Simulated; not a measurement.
# Thickness series of a MgB2/Be2C/MgB2 junction, part 3 of 7

How fast does the current through MgB2/Be2C/MgB2 fall with each added layer? Both electrodes are MgB2 AlB2(0001); the barrier is Be2C fluorite(111) (whole trilayers). In the first transport cell, after relaxation, the nearest pair of electrode and barrier is B–C at 2.04 Å, along the normal, at the lower face and B–C at 2.04 Å, along the normal, at the upper one. All share a net of side 3.07 Å, which strains the lower electrode by +0.0 % and the barrier by +0.3 %, against typed lattice constants near PBE's. The first steps treat the bulk electrodes alone.

PBE DFT, plane waves, PAW files (the session's first sound run).

So far. Step 3 (Relaxation): The largest force component on a free atom ends at 0.0079 eV/Å. At one or more of this run's solves the program warned of density in the dipole ramp over its bound, where dipole, forces and levels can be off.

**4. Transmission over a wide range of energy**

This step: PBE DFT, plane waves, PAW files; ballistic transmission by layer matching between semi-infinite leads.

System of this step: MgB2/Be2C/MgB2. The cell holds 55 atoms: 32 B, 14 Mg, 6 Be and 3 C. Its edges and angles: a = 3.070 Å, b = 3.070 Å, c = 72.744 Å, α = 90.0°, β = 90.0°, γ = 120.0°. Regions: left electrode, 23 atoms (16 B and 7 Mg); barrier, 9 atoms (6 Be and 3 C); right electrode, 23 atoms (16 B and 7 Mg). Vacuum lies along c.

The relaxed core is set between ideal electrode layers (this cell holds 9 atomic planes between the electrodes; where that differs from the relaxed slab, whole periods were copied in or cut out without a new relaxation), which the solver continues as semi-infinite leads. A wide energy window on a coarse mesh (12×12) shows where the Fermi level lies against the barrier's bands; the projected density of states shows how far the metals' states reach in.

input.yaml reads:

```yaml
crystal:
  lattice:
    - [3.07, 0.0, 0.0]
    - [-1.535, 2.6586979896, 0.0]
    - [0.0, 0.0, 72.7436880969]
  atoms:
    - { symbol: B, position: [0.33333333, 0.66666667, 0.0962282802] }
    - { symbol: B, position: [0.66666667, 0.33333333, 0.0962282802] }
    - { symbol: Mg, position: [0.0, 0.0, 0.1204374163] }
    - { symbol: B, position: [0.33333333, 0.66666667, 0.1446465525] }
    - { symbol: B, position: [0.66666667, 0.33333333, 0.1446465525] }
    - { symbol: Mg, position: [0.0, 0.0, 0.1688556886] }
    - { symbol: B, position: [0.33333333, 0.66666667, 0.1930648248] }
    - { symbol: B, position: [0.66666667, 0.33333333, 0.1930648248] }
    - { symbol: Mg, position: [0.0, 0.0, 0.2172739609] }
    - { symbol: B, position: [0.33333333, 0.66666667, 0.2414830971] }
    - { symbol: B, position: [0.66666667, 0.33333333, 0.2414830971] }
    - { symbol: Mg, position: [0.0, 0.0, 0.2656922332] }
    - { symbol: B, position: [0.33333333, 0.66666667, 0.2899013694] }
    - { symbol: B, position: [0.66666667, 0.33333333, 0.2899013694] }
    - { symbol: Mg, position: [0.0, 0.0, 0.3141105055] }
    - { symbol: B, position: [0.33333333, 0.66666667, 0.3383196417] }
    - { symbol: B, position: [0.66666667, 0.33333333, 0.3383196417] }
    - { symbol: Mg, position: [0.0, 0.0, 0.3625287778] }
    - { symbol: B, position: [0.33333333, 0.66666667, 0.3867379139] }
    - { symbol: B, position: [0.66666667, 0.33333333, 0.3867379139] }
    - { symbol: Mg, position: [0.0, 0.0, 0.4109470501] }
    - { symbol: B, position: [0.33333333, 0.66666667, 0.437706876] }
    - { symbol: B, position: [0.66666667, 0.33333333, 0.4335338432] }
    - { symbol: Be, position: [0.0, 0.0, 0.4549035397] }
    - { symbol: C, position: [0.33333333, 0.66666667, 0.4658056735] }
    - { symbol: Be, position: [0.66666667, 0.33333333, 0.4735782936] }
    - { symbol: Be, position: [0.33333333, 0.66666667, 0.491547954] }
    - { symbol: C, position: [0.66666667, 0.33333333, 0.5000000018] }
    - { symbol: Be, position: [0.0, 0.0, 0.5084520447] }
    - { symbol: Be, position: [0.66666667, 0.33333333, 0.5264217022] }
    - { symbol: C, position: [0.0, 0.0, 0.534194327] }
    - { symbol: Be, position: [0.33333333, 0.66666667, 0.5450964591] }
    - { symbol: B, position: [0.66666667, 0.33333333, 0.566466156] }
    - { symbol: B, position: [0.0, 0.0, 0.5622931173] }
    - { symbol: Mg, position: [0.33333333, 0.66666667, 0.5890529499] }
    - { symbol: B, position: [0.66666667, 0.33333333, 0.6132620861] }
    - { symbol: B, position: [0.0, 0.0, 0.6132620861] }
    - { symbol: Mg, position: [0.33333333, 0.66666667, 0.6374712222] }
    - { symbol: B, position: [0.66666667, 0.33333333, 0.6616803583] }
    - { symbol: B, position: [0.0, 0.0, 0.6616803583] }
    - { symbol: Mg, position: [0.33333333, 0.66666667, 0.6858894945] }
    - { symbol: B, position: [0.66666667, 0.33333333, 0.7100986306] }
    - { symbol: B, position: [0.0, 0.0, 0.7100986306] }
    - { symbol: Mg, position: [0.33333333, 0.66666667, 0.7343077668] }
    - { symbol: B, position: [0.66666667, 0.33333333, 0.7585169029] }
    - { symbol: B, position: [0.0, 0.0, 0.7585169029] }
    - { symbol: Mg, position: [0.33333333, 0.66666667, 0.7827260391] }
    - { symbol: B, position: [0.66666667, 0.33333333, 0.8069351752] }
    - { symbol: B, position: [0.0, 0.0, 0.8069351752] }
    - { symbol: Mg, position: [0.33333333, 0.66666667, 0.8311443114] }
    - { symbol: B, position: [0.66666667, 0.33333333, 0.8553534475] }
    - { symbol: B, position: [0.0, 0.0, 0.8553534475] }
    - { symbol: Mg, position: [0.33333333, 0.66666667, 0.8795625837] }
    - { symbol: B, position: [0.66666667, 0.33333333, 0.9037717198] }
    - { symbol: B, position: [0.0, 0.0, 0.9037717198] }
kpoints:
  mp_grid: { grid: [12, 12, 1] }
scf:
  occupations: { method: fermi_dirac, width: 0.1 }
  max_iter: 150
hamiltonian:
  xc: pbe
output:
  transmission:
    kmesh: [12, 12]
    e_range: [-2.5, 2.5]
    de: 0.1
    leads: [[9, 12], [43, 46]]
  dos: { projected: true, e_range: [-6, 5], de: 0.05 }
  write_potential: true
  write_density: true
  volumetric_format: npy
  elf: true
```

Launch:

```console
> dft run input.yaml --threads 4 --pin off --max-ram 18432MiB --backend cpu --events-out ev --progress --plain --runs-dir out
```

Numbers of over 12 decimals in the logs are rounded to 6 here.

What it wrote:

```text
[...]
Crystal: 55 atoms, lattice volume = 593.749 Å³
Basis set: ecut = 420 eV, 11547 PW (Γ)
Bands: 185, of which v1, the nominal top of the filled ones, is band 130 counted from 1 (129 counted from 0)
Symmetry: 12 space group operations
[...]
k-points: 19 of 144
[...]
SCF iter   1: F=—  HF=-33233.809207 eV  |F-HF|=—  |Δ(HF+E_count)|=         —  Δρ=9.02e-3  dr2=1.04e2  ethr=1.77e-3  ⟨swp⟩=8.4  Hψ=17677  notcnv=0  defer=563
[...]
SCF iter   8: F=-33233.441250 eV  HF=-33233.441250 eV  |F-HF|=3.51e-8  |Δ(HF+E_count)|=   3.98e-8  Δρ=1.47e-6  dr2=4.14e-8  ethr=3.85e-11  ⟨swp⟩=21.5  Hψ=22633  notcnv=0
SCF 1 converged in 8 iterations: F = -33233.441250 eV  dr2 = 4.14e-8
[...]
transmission: 114 of 1140 steps passed
transmission: 230 of 1140 steps passed
[...]
transmission: 1140 of 1140 steps passed
WARN: The output density's exchange-correlation potential varies sharply where the density is thin. Do not read a vacuum level from v_tot or v_xc, or from such a field of the output density. On a cell that repeats whose density bears no net charge and no dipole along the vacuum's axis use v_es (v_loc + v_h of the components); under efield.dipole_correction with no amplitude use v_es + v_field, which holds any externa [...]
SCF converged after 8 iterations
Free energy (F): -33233.441250 eV
[...]
Internal energy: -33232.991698 eV  (E = F + TS)
E sigma→0 (E₀):  -33233.216474 eV
Entropy (-TS):   -0.449552 eV (-8.174 meV/atom)
Fermi energy:    6.760183 eV
[...]
--- Band table (eV; the first three rows and the last of 19) ---
  k-point 0: bands = [... 126 lower, 7.5678, 7.5678, 8.0693, 8.0693, 8.0693, 8.0693, 8.7781, 8.8116, ... 51 higher]
  k-point 1: bands = [... 126 lower, 7.2424, 7.3565, 7.5349, 7.5350, 7.8071, 7.8072, 8.8862, 8.9148, ... 51 higher]
  k-point 2: bands = [... 126 lower, 6.5652, 6.6455, 6.8809, 7.0165, 7.2163, 7.2163, 9.2152, 9.2309, ... 51 higher]
  k-point 18: bands = [... 126 lower, 5.8842, 5.8842, 6.3220, 6.3632, 6.5961, 6.5961, 7.0335, 7.0772, ... 51 higher]
--- Transmission ---
  basis      : 73 plane waves across, 60 finite elements along
  points     : 19, standing for a mesh of 12 x 12
  energies   : 51 from -2.500000 to 2.500000 eV about the Fermi level, 0.100000 eV apart; the leads are filled to 0.000000 eV, and channels, transmission and decay are at 0.000000 eV
  crystal 0  : Mg1B2, at the sites [9, 12], period 3.5221 Å, over 24.65 Å; its Hamiltonian steps by up to 19.9 meV
    offset         : up to 0.0000 Å between an atom of the period and one for which it stands
    channels       : 8.194444e-1 a spin
    conductance    : none, the energies end too early or step too widely for 300 K: set another output.transmission.e_range or a lower de, or, where they end at an eighth of basis.ecutwfc, a higher one
    slowest decay  : 0.1537 /Å at (0.3333, 0.0833)
[...]
channels       : 8.194444e-1 a spin
[...]
slowest decay  : 0.1538 /Å at (0.3333, 0.0833)
  junction   : crystal 0 to crystal 1, 19.02 to 53.11 Å
    transmission   : 3.303794e-2 a spin
[...]
```

Elapsed: 88 s, on 4 threads of Arm Neoverse V2, shared host; peak memory 3.9 GiB; 5.7 min of CPU time.

This step gave:

```yaml
free_energy: -33233.4413 eV
fermi_energy: 6.760 eV
level_to_which_the_leads_are_filled: 0 eV from the Fermi level
transmission_at_the_fermi_level_a_spin_zone_mean: 0.03304
channels_of_the_lower_lead: 0.8194
channels_of_the_upper_lead: 0.8194
potential_step_in_the_lower_lead: 19.9 meV
potential_step_in_the_upper_lead: 15.9 meV
```

One spin. The transmission, zone mean by energy, zero at the Fermi level:

energy (eV), transmission, zone mean and a bar:
```
    -2.50      0.303 ############################
    -2.40      0.326 ##############################
    -2.30      0.150 #############
    -2.20      0.174 ###############
    -2.00      0.110 #########
    -1.80      0.110 #########
    -1.60      0.026 #
    -1.50      0.093 ########
    -1.30      0.027 #
    -1.10      0.015 
    -0.90      0.017 
    -0.80      0.028 #
    -0.60      0.014 
    -0.40      0.023 #
    -0.30      0.078 ######
    -0.10      0.064 #####
     0.00      0.033 ##
     0.10      0.033 ##
     0.30      0.031 ##
     0.40      0.029 #
     0.60      0.025 #
     0.80      0.022 #
     0.90      0.023 #
     1.10      0.017 
     1.30      0.015 
     1.50      0.015 
     1.60      0.015 
     1.80      0.015 
     2.00      0.015 
     2.20      0.018 
     2.30      0.021 #
     2.50      0.035 ##
```

One spin. Open channels, zone mean, lower lead = upper lead against energy, zero at the Fermi level:

```tsv
energy (eV)	open channels, zone mean, lower lead = upper lead
-2.50	0.938
-2.30	0.979
-2.00	0.917
-1.80	0.882
-1.50	0.799
-1.30	0.757
-1.10	0.861
-0.80	0.778
-0.60	0.653
-0.40	0.736
-0.10	0.778
0.00	0.819
0.10	0.694
0.40	0.590
0.60	0.646
0.80	0.590
1.10	0.507
1.30	0.590
1.50	0.632
1.80	0.681
2.00	0.694
2.30	0.819
2.50	0.903
```

Transmission over k1 and k2. At 0.0000 eV from the Fermi level.

Ten even steps from '_' (0.000) to '@' (0.229):
```
==--________--==::....::
::______________::......
____________________....
::__________________::::
==________@@@@________==
==--______@@__@@______--
====________@@@@________
::::::__________________
__....__________________
::......::______________
==::....::==--________--
====::__::======::__::==
```
Columns: k1 (b1) from -0.5 to 0.417; rows upwards: k2 (b2) from -0.5 to 0.417.

Open channels of the lower lead over k1 and k2. At 0.0000 eV from the Fermi level.

Values, 12 rows by 12 columns:
```
2.00 1.00 0.00 0.00 0.00 0.00 1.00 2.00 2.00 2.00 2.00 2.00
2.00 0.00 0.00 0.00 0.00 0.00 0.00 0.00 2.00 2.00 2.00 2.00
2.00 0.00 0.00 0.00 0.00 0.00 0.00 0.00 0.00 2.00 2.00 2.00
2.00 0.00 0.00 0.00 0.00 0.00 0.00 0.00 0.00 0.00 2.00 2.00
2.00 0.00 0.00 0.00 0.00 1.00 1.00 0.00 0.00 0.00 0.00 2.00
2.00 1.00 0.00 0.00 0.00 1.00 0.00 1.00 0.00 0.00 0.00 1.00
2.00 2.00 0.00 0.00 0.00 0.00 1.00 1.00 0.00 0.00 0.00 0.00
2.00 2.00 2.00 0.00 0.00 0.00 0.00 0.00 0.00 0.00 0.00 0.00
2.00 2.00 2.00 2.00 0.00 0.00 0.00 0.00 0.00 0.00 0.00 0.00
2.00 2.00 2.00 2.00 2.00 0.00 0.00 0.00 0.00 0.00 0.00 0.00
2.00 2.00 2.00 2.00 2.00 2.00 1.00 0.00 0.00 0.00 0.00 1.00
2.00 2.00 2.00 2.00 2.00 2.00 2.00 2.00 2.00 2.00 2.00 2.00
```
Columns: k1 (b1) from -0.5 to 0.417; rows upwards: k2 (b2) from -0.5 to 0.417.

Projected DOS an atom over height of the atomic layer and energy from the Fermi level. Layers: B2 Mg B2 Mg B2 Mg B2 Mg B2 Mg B2 Mg B2 Mg B2 Be C Be Be C Be Be C Be B2 Mg B2 Mg B2 Mg B2 Mg B2 Mg B2 Mg B2 Mg B2; projections on atoms miss part of the total, and the computed bands can run out at the top of the range; a column is the mean of 3 neighbouring layers, the last of those left over.

Ten even steps from '0' (0.002 states/eV) to '9' (0.395 states/eV), each cell a mean:
```
3333521253333
3333521253333
3222410142223
3222310132223
2232100012322
1232100012321
1121200021211
3110100010113
5121200021215
5242521252425
7363841483637
7363521253637
9474642464749
8484853584848
9595845485959
8484747474848
6474768674746
7474768674747
5363677763635
5363668663635
5353566653535
5353566653535
```
Columns: height of the atomic layer (Å) from 8.76 to 64.0 (not evenly spaced); rows upwards: energy from the Fermi level (eV) from -6 to 5.

Electrostatic potential energy in the ca plane at fractional y = 0.667, with atoms of B and C and Be and Mg within 0.2 Å of it. With pseudopotentials it is smooth inside the atoms' cores, unlike the true potential.

Ten even steps from '0' (-47 eV) to '9' (8 eV), each cell a mean:
```
99998889999999888999999999999999998999989999
99998889999999888999999999999999988999889999
99999899999999989999999999999999999999999999
66899999975799999998668997579976799999998767
00599999830279999984006971028841379999997314
00599999820179999983006971018731379999997214
55899999974699999997458996469975689999998657
99999999999999999999999999999999999999999999
```
Columns run along c (16.0 Å, from fractional 0.34 to 0.56 of the cell; values clipped at the 3rd and 97th percentile), rows up along a (3.1 Å). Atoms in or near the plane, at fractional coordinates: B at (0.34, 0.33), B at (0.39, 0.33), B at (0.44, 0.33), C at (0.47, 0.33), Be at (0.49, 0.33), Be at (0.55, 0.33).

Valence density in the ca plane at fractional y = 0.667, with atoms of B and C and Be and Mg within 0.2 Å of it. It is the smooth field of the valence electrons, not physical close to the nuclei.

Ten even steps from '0' (0.00 e/Å³) to '9' (0.73 e/Å³), each cell a mean:
```
00000000000000000245532222235543222234554222
00000000000000000245532222235543222224554222
00000000000000001257642111246753211235664321
00000000000000001379852111359974211246996321
00000000000000001477753112367775211247777421
00000000000000001466753112367675211247677421
00000000000000001379852112369974211247996321
00000000000000001257642111246753211235775321
```
Columns run along c (16.0 Å, from fractional 0.00 to 0.22 of the cell), rows up along a (3.1 Å). Atoms in or near the plane, at fractional coordinates: B at (0.10, 0.33), B at (0.14, 0.33), B at (0.19, 0.33).

ELF in the ca plane at fractional y = 0.667, with atoms of B and C and Be and Mg within 0.2 Å of it. It is the smooth field of the valence electrons, not physical close to the nuclei.

Ten even steps from '0' (0.01) to '9' (0.89), each cell a mean:
```
53235532257887546898535899864236899986324789
53234432257887546898535899864236899986324789
64468864346876334787535787641013678763001477
65588887423553112355213443201320233320231133
25673378400121000121001211004342011101434101
15762278400011000121001210014332000002434100
55688887412442111344213433202320133320332023
74468874346775324677534777631002677763001467
```
Columns run along c (16.0 Å, from fractional 0.44 to 0.66 of the cell), rows up along a (3.1 Å). Atoms in or near the plane, at fractional coordinates: C at (0.47, 0.33), Be at (0.49, 0.33), Be at (0.55, 0.33), Mg at (0.59, 0.33), Mg at (0.64, 0.33).

At the Fermi level the transmission is 0.033, as a zone mean for one spin on this coarse mesh. At the Fermi level the layers of this cell's barrier hold from 0.0080 to 0.84 states an eV and atom. In the worse lead the potential repeats within 20 meV, which the program lets pass.

(Continued in part 4 of 7.)

[Logs are printed without paths, hosts, clocks, repeated set-up lines and the standing remarks that a program may print on its own settings, such as how far it seeks lower states.]

[Hosts, paths, dates, database ids (printed as entryN), source tags and the programs' standing remarks are cut or masked in the printed files.]
